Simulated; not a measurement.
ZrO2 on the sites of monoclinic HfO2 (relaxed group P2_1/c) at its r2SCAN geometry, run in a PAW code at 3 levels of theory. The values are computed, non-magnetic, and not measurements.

The PBE+SOC input:
```yaml
crystal:
  lattice:
    - [5.1539136676, 0.0, 0.0074432244]
    - [0.0, 5.2259224703, 0.0]
    - [-0.8788447396, 0.0, 5.2578623049]
  atoms:
    - { symbol: Zr, position: [0.2761336295, 0.4578781839, 0.7097228449] }
    - { symbol: Zr, position: [0.7238663705, 0.9578781839, 0.7902771551] }
    - { symbol: Zr, position: [0.7238663705, 0.5421218161, 0.2902771551] }
    - { symbol: Zr, position: [0.2761336295, 0.0421218161, 0.2097228449] }
    - { symbol: O, position: [0.4496406919, 0.7427130835, 0.9778654769] }
    - { symbol: O, position: [0.5503593081, 0.2427130835, 0.5221345231] }
    - { symbol: O, position: [0.5503593081, 0.2572869165, 0.0221345231] }
    - { symbol: O, position: [0.4496406919, 0.7572869165, 0.4778654769] }
    - { symbol: O, position: [0.0689069252, 0.3329758373, 0.3445768687] }
    - { symbol: O, position: [0.9310930748, 0.8329758373, 0.1554231313] }
    - { symbol: O, position: [0.9310930748, 0.6670241627, 0.6554231313] }
    - { symbol: O, position: [0.0689069252, 0.1670241627, 0.8445768687] }
kpoints:
  mp_grid: { grid: [6, 6, 6] }
  band_path:
    path:
      - [0.0, 0.0, 0.0]
      - [0.0, 0.5, 0.0]
      - [0.0, 0.5, 0.5]
      - [0.0, 0.0, 0.5]
      - [-0.5, 0.0, 0.5]
      - [-0.5, 0.5, 0.5]
      - [-0.5, 0.5, 0.0]
      - [-0.5, 0.0, 0.0]
      - [-0.5, 0.0, 0.1666666667]
    npoints: 1
hamiltonian:
  xc: pbe
scf:
  occupations: { method: fixed }
  n_extra_bands: 14
magnetization:
  noncollinear: true
  spin_orbit: true
output:
  forces: true
  stress: true
  eigenvalues: true
```

Main results, then, where recorded, the levels near the gap in eV from the Fermi energy (columns number the bands from 0), one row a point of the path (Γ, Z, D, B, A, E, C₂, Y₂, (-1/2, 0, 1/6)):
```
Crystal: 12 atoms, lattice volume = 141.649 Å³
Symmetry: 4 space group operations + 4 with time reversal
Magnetic group: BNS 14.76 (UNI 83)
```
```
Basis set: ecut = 420 eV, 2769 PW (Γ)
k-points: 80 of 216
SCF converged after 9 iterations
Free energy (F): -21299.537398 eV
Fermi energy:    10.404743 eV
--- Forces (eV/Å), atoms counted from 1 ---
  atom   1  Zr      0.05099    -0.02490      0.02867
  atom   2  Zr    -0.05099    -0.02490    -0.02867
  atom   3  Zr    -0.05099      0.02490    -0.02867
  atom   4  Zr      0.05099      0.02490      0.02867
  atom   5  O     -0.04058    -0.00609      0.00130
  atom   6  O       0.04058    -0.00609    -0.00130
  atom   7  O       0.04058      0.00609    -0.00130
  atom   8  O     -0.04058      0.00609      0.00130
  atom   9  O     -0.02293    -0.00888    -0.03455
  atom  10  O       0.02293    -0.00888      0.03455
  atom  11  O       0.02293      0.00888      0.03455
  atom  12  O     -0.02293      0.00888    -0.03455
--- Stress (GPa, compression-positive) ---
        3.585484       0.000000      -0.003677
        0.000000       3.532449       0.000000
       -0.003677       0.000000       3.460035
  P = ⅓ Tr σ = 3.5260 GPa (35.260 kbar)
```

PBE+SOC gives an indirect gap of 3.66 eV, from Γ to Y₂; the least direct gap is 3.73 eV at k = (-1/2, 0, 1/6).

Problem. In the first input these blocks are replaced (the band path and keys that only write files left aside):
```yaml
kpoints:
  mp_grid: { grid: [4, 4, 4] }
hamiltonian:
  xc: hse06
scf:
  occupations: { method: fixed }
  n_extra_bands: 7
```
(magnetization left out)
What comes out?

Solution.
```
Basis set: ecut = 420 eV, 2769 PW (Γ)
k-points: 30 of 64
Exchange kernel: α = 0.2500, screened, ω = 0.2079 Å⁻¹, Wigner–Seitz truncation, v(0) = 1045.9724 eV·Å³, q-mesh 4×4×4
hybrid outer 1: dexx = +7.448e-2 eV, tail = 1.15e-4 eV
hybrid outer 2: dexx = +6.855e-6 eV, tail = 2.39e-8 eV, Δε = 2.36e-3 eV, ΔF = 3.67e-3 eV/Å
hybrid SCF converged: 2 outer / 14 inner (+4 warm-up)
Free energy (F): -21304.726779 eV
Fermi energy:    9.379658 eV
--- Forces (eV/Å), atoms counted from 1 ---
  atom   1  Zr    -0.12241    -0.03153    -0.09037
  atom   2  Zr      0.12241    -0.03153      0.09037
  atom   3  Zr      0.12241      0.03153      0.09037
  atom   4  Zr    -0.12241      0.03153    -0.09037
  atom   5  O       0.09642    -0.00916    -0.00613
  atom   6  O     -0.09642    -0.00916      0.00613
  atom   7  O     -0.09642      0.00916      0.00613
  atom   8  O       0.09642      0.00916    -0.00613
  atom   9  O       0.03377      0.00149      0.07108
  atom  10  O     -0.03377      0.00149    -0.07108
  atom  11  O     -0.03377    -0.00149    -0.07108
  atom  12  O       0.03377    -0.00149      0.07108
--- Stress (GPa, compression-positive) ---
       -2.500721       0.000000      -0.327713
        0.000000      -2.542078       0.000000
       -0.327713       0.000000      -2.510057
  P = ⅓ Tr σ = -2.5176 GPa (-25.176 kbar)
```
```tsv
band_44	band_45	band_46	band_47	band_48	band_49	band_50
-0.634	-0.549	-0.218	0.000	5.610	6.019	6.295
-0.863	-0.863	-0.462	-0.462	6.144	6.144	6.573
-0.944	-0.944	-0.685	-0.685	6.001	6.001	6.165
-0.822	-0.822	-0.491	-0.491	5.856	5.856	6.185
-0.979	-0.979	-0.498	-0.498	5.433	5.433	6.549
-1.072	-1.072	-0.736	-0.736	5.700	5.700	6.263
-0.991	-0.991	-0.618	-0.618	5.872	5.872	6.264
-0.777	-0.596	-0.436	-0.078	5.208	6.179	6.256
-0.909	-0.820	-0.496	-0.047	5.233	6.014	6.240
```
HSE06 gives an indirect gap of 5.21 eV, from Γ to Y₂; the least direct gap is 5.28 eV at k = (-1/2, 0, 1/6). With the atoms held, the mean pressure is -2.5 GPa (compression positive). (The program warns that its thresholds are loose for a hybrid's stress.)

Problem. In the first input these blocks are replaced (the band path and keys that only write files left aside):
```yaml
kpoints:
  mp_grid: { grid: [4, 4, 4] }
hamiltonian:
  xc: pbe0
scf:
  occupations: { method: fixed }
  n_extra_bands: 7
```
(magnetization left out)
What comes out?

Solution.
```
Basis set: ecut = 420 eV, 2769 PW (Γ)
k-points: 30 of 64
Exchange kernel: α = 0.2500, full range, Wigner–Seitz truncation, v(0) = 14916.9667 eV·Å³, q-mesh 4×4×4
hybrid outer 1: dexx = +9.840e-2 eV, tail = 1.43e-4 eV
hybrid outer 2: dexx = +1.219e-5 eV, tail = 4.73e-8 eV, Δε = 4.00e-3 eV, ΔF = 3.25e-3 eV/Å
hybrid SCF converged: 2 outer / 15 inner (+4 warm-up)
Free energy (F): -21304.350172 eV
Fermi energy:    8.990510 eV
--- Forces (eV/Å), atoms counted from 1 ---
  atom   1  Zr    -0.12532    -0.02368    -0.08768
  atom   2  Zr      0.12532    -0.02368      0.08768
  atom   3  Zr      0.12532      0.02368      0.08768
  atom   4  Zr    -0.12532      0.02368    -0.08768
  atom   5  O       0.09135    -0.00898    -0.00555
  atom   6  O     -0.09135    -0.00898      0.00555
  atom   7  O     -0.09135      0.00898      0.00555
  atom   8  O       0.09135      0.00898    -0.00555
  atom   9  O       0.03479      0.00073      0.06793
  atom  10  O     -0.03479      0.00073    -0.06793
  atom  11  O     -0.03479    -0.00073    -0.06793
  atom  12  O       0.03479    -0.00073      0.06793
--- Stress (GPa, compression-positive) ---
       -2.421994       0.000000      -0.292362
        0.000000      -2.465906       0.000000
       -0.292362       0.000000      -2.414111
  P = ⅓ Tr σ = -2.4340 GPa (-24.340 kbar)
```
```tsv
band_44	band_45	band_46	band_47	band_48	band_49	band_50
-0.630	-0.545	-0.215	0.000	6.371	6.788	7.065
-0.869	-0.869	-0.463	-0.463	6.915	6.915	7.346
-0.949	-0.949	-0.686	-0.686	6.770	6.770	6.934
-0.826	-0.826	-0.492	-0.492	6.626	6.626	6.957
-0.984	-0.984	-0.500	-0.500	6.199	6.199	7.322
-1.076	-1.076	-0.738	-0.738	6.466	6.466	7.030
-0.994	-0.994	-0.620	-0.620	6.642	6.642	7.035
-0.779	-0.597	-0.434	-0.080	5.971	6.949	7.028
-0.912	-0.825	-0.494	-0.047	5.997	6.784	7.010
```
The PBE0 gap is indirect, 5.97 eV (Γ to Y₂), below the direct gap of 6.04 eV at k = (-1/2, 0, 1/6). The mean pressure at these positions is -2.4 GPa, compression counted positive. (The program warns that its thresholds are loose for a hybrid's stress.)

Small level splittings and stresses of the hybrids carry the error of their coarser meshes.

Totals of different functionals, or with and without spin-orbit coupling, can't be compared.

Only the levels marked +SOC include spin-orbit coupling.

The meshes of the hybrids are coarse, so their gaps aren't converged to the digits shown.

Time and hardware: 6 timed runs behind this (inputs of 12 atoms) took 49 s to 2.6 min of wall time each (median 97 s), on one NVIDIA H100 GPU, with 2 threads of AMD EPYC 7R13 (Zen 3). Among them: PBE band structure, 49 s; r2SCAN relaxation, 75 s; PBE relaxation, 2 min; PBE0 single point, 2.5 min; HSE06 single point, 2.6 min. The times give a sense of scale, and aren't a controlled comparison. The hosts were shared with other jobs. The program was a development build.
